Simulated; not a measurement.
Calculated gradients around a point defect for Na2S with Sr replacing Na

Defect: Sr replacing Na, cell charge +1, 24 atoms; a supercell of Na2S (space group Pnma) built from a computed structure from the Materials Project (it need not be an observed phase), with the ions relaxed around the defect (PBE).

```cif
data_Na15SrS8
_symmetry_space_group_name_H-M 'Cm'
_symmetry_Int_Tables_number 8
_cell_length_a 14.1279
_cell_length_b 8.5854
_cell_length_c 10.9075
_cell_angle_alpha 90.000
_cell_angle_beta 130.363
_cell_angle_gamma 90.000
loop_
_atom_site_label
_atom_site_type_symbol
_atom_site_symmetry_multiplicity
_atom_site_Wyckoff_symbol
_atom_site_fract_x
_atom_site_fract_y
_atom_site_fract_z
Na1 Na 4 b 0.5240 0.2431 0.9327
Sr Sr 2 a 0.2969 0.5000 0.8157
Na4 Na 2 a 0.3042 0.0000 0.8327
Na5 Na 2 a 0.9727 0.0000 0.6676
Na6 Na 2 a 0.9661 0.5000 0.6665
Na7 Na 2 a 0.6588 0.0000 0.4199
Na8 Na 2 a 0.1617 0.0000 0.4274
Na9 Na 4 b 0.4496 0.2463 0.1745
Na11 Na 2 a 0.7332 0.0000 0.0763
Na12 Na 2 a 0.2373 0.0000 0.0751
Na13 Na 4 b 0.5806 0.2587 0.5652
Na15 Na 4 b 0.7797 0.7518 0.3334
S17 S 4 b 0.1936 0.7485 0.8861
S19 S 4 b 0.3051 0.2541 0.6183
S21 S 2 a 0.9422 0.0000 0.3823
S22 S 2 a 0.4481 0.0000 0.3939
S23 S 2 a 0.5572 0.0000 0.1133
S24 S 2 a 0.5561 0.5000 0.1089
```

One atom of each set is listed; the run and its k-mesh use a cell of 24 atoms with edges of 9.35, 10.91, 8.27 Å.

All values are calculated (DFT, r2SCAN, plane waves and PAW, scalar-relativistic, 500 eV cutoff, Γ-centred 3×3×3 k-points, Fermi–Dirac smearing 0.01 eV, cell charge +1), not measured.

V_zz is the principal component of the electric field gradient with the largest magnitude, η = (V_xx − V_yy)/V_zz and C_Q = eQV_zz/h.

Moments used: Q(87Sr) = 305.0 mb; Q(33S) = -69.40 mb; Q(23Na) = 104.0 mb.

The last gradient column comes from a run on the pure host: its own cell of 12 atoms at the same lattice, r2SCAN, 4×7×4 k-points, ions relaxed with PBE. Small differences can come from the two k-meshes.

Question: List the sites by distance from the defect with their parameters.

Answer: The run is not spin-polarised.

```tsv
site	atoms alike	distance (Å)	to the next image (Å)	V_zz (10²¹ V/m²)	η	C_Q (MHz)	V_zz (η) in the pure host
Sr	1	0.00	8.27	5.22	0.17	38.5	Na 0.43 (0.02)
S24	1	2.91	7.37	-0.48	0.42	0.813	0.62 (0.78)
S17	2	2.95	5.57	-1.22	0.84	2.05	0.62 (0.78)
S19	2	3.07	6.19	-0.49	0.96	0.824	0.62 (0.78)
Na13	2	3.31	6.48	0.76	0.67	1.91	-0.61 (0.42)
Na1	2	3.39	5.22	-0.68	0.41	-1.71	-0.61 (0.42)
S22	1	4.01	6.73	1.12	0.32	-1.88	0.62 (0.78)
S23	1	5.20	5.20	0.38	0.98	-0.635	0.62 (0.78)
Na15	2	5.53	5.76	0.47	0.15	1.18	0.43 (0.02)
```

The nearest sites are listed, then the nearest (where missing) and the farthest of each element, and those where the tensor moves most: 9 of 18 sites, with |V_zz| up to 0.79 on the others.

Against the pure host, among the host's own atoms, the gradient tensor moves most on S22 at 4.01 Å, by 1.00 along its most changed direction (V_zz from 0.62 to 1.12); on Na15, the farthest listed (5.53 Å), it moves by 0.11. On S24, S17, S19 and Na13 the largest value lies along another axis than in the host, so the two V_zz can't be compared directly.

The impurity has 5 S at 2.91–3.07 Å.

The defect repeats with the cell of 24 atoms, so it feels its images. S23 and Na15 lie about as near to a second image as to the first, so V_zz and η there (zeros too) aren't those beside a lone defect. The relaxation keeps the site symmetry m of the start, so the impurity can move only within its mirror plane; a start off the site could end lower. A uniform background compensates the cell's charge. Without spin–orbit coupling (the program notes it for Sr) the gradients can shift by some per cent, and by up to a factor of two, as the program warns. Where η is near 1 the sign of V_zz means little.

Run times: of two timed runs behind this (inputs of 12 to 24 atoms), the shorter took 2.8 min of wall time and the longer 3.4 min, on one thread of Arm Neoverse N1 or Arm Neoverse V2. Launch command: `dft run input.yaml --threads 1 --pin off --max-ram 3072MiB --backend cpu --events-out ev --progress --plain --runs-dir out`. The machines were shared with other jobs. The program was a development build.
